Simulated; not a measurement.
Least gap on mesh and path: r2SCAN against PBE

All results are calculated. Kohn-Sham band structure along a path of special k points, counted from the Fermi level; b1 is the highest level under it at the first point, a1 the next above; plane waves with PAW datasets, Gamma-centred k mesh.

Settings of every row: dispersion none; spin none; occupations gaussian; smearing width 0.02 eV; points per segment 14; every nth row 3; spin channel both.

Limits: no spin-orbit coupling, which shifts gaps with heavier elements (TeF4, BiF3); cells from prototypes or lists of computed structures, which needn't be the stable phases (all rows).

Limits of some rows: xc potential rough in thin density (B2O3).

Each row is one system, at the same atoms, with functional PBE and with r2SCAN. The wave cutoff is 420 eV in the first and 500 eV in the second. The rows are a selection: systems with far-off first values are left out.

```
row  formula     space group  atoms in the cell  V (Å³/atom)    k mesh  PBE (eV)  r2SCAN (eV)
  1      ZnO    P3_221 (154)                  6        11.93    6x6x10     0.718        1.168
  2     TeF4       Cmmm (65)                  5        17.69     6x6x8     1.131        1.284
  3    Ga2O3       Imm2 (44)                  5        15.02  10x10x10     1.619        2.130
  4      NaH  P6_3/mmc (194)                  4        16.67     6x6x6     3.344            ?
  5     MgH2  I4_1/amd (141)                  6        11.44     8x8x8     3.513        4.084
  6     BiF3    P6/mmm (191)                  4        17.78     6x6x6     4.218        4.737
  7     BeH2     I-42d (122)                  6         8.26     8x8x8     4.743        5.171
  8     B2O3  I4_1/amd (141)                 10        18.14     8x8x8     4.748        5.418
  9     P2O5          C2 (5)                  7        14.84     6x6x4     5.199        5.860
 10     SiF4       Cmmm (65)                  5        14.49     6x6x8     6.736        7.766
```

Question: what least gap on mesh and path should NaH (row 4) have with r2SCAN?

Worked estimate. Take the shift, the second value less the first: 0.450, 0.153, 0.511, 0.571, 0.519, 0.428, 0.670, 0.661, 1.030 eV in the shown rows, 0.5548 eV in the mean. It follows the first value, whose mean is 3.625 eV: the sums about the means are S_xx = 33.73 and S_xy = 3.005, so the slope is 0.0891, and the standard deviation about this line is 0.158 eV (about the mean alone 0.235). For the withheld row the shift is 0.5548 + 0.0891 × (3.344 − 3.625) = 0.530 eV, which gives 3.344 + 0.530 = 3.874 eV.

The calculation gave 3.683 eV, a shift of 0.339. The estimate is 0.191 eV too high, within two standard deviations; taking the first value unchanged would miss by 0.339 eV.

Wall-clock times with 4 to 10 atoms in the input: PBE single point (10 runs), 26 s to 3.7 min each; r2SCAN single point (10 runs), 31 s to 5.4 min each. They ran on 1 to 4 threads of various Arm Neoverse and Intel Xeon processors. Launch command of the longest: `dft run input.yaml --threads 1 --pin off --max-ram 2560MiB --backend cpu --events-out ev --progress --plain --runs-dir out`. Each time covers all that its run computed. The hosts were shared with other jobs. The program was a development build.
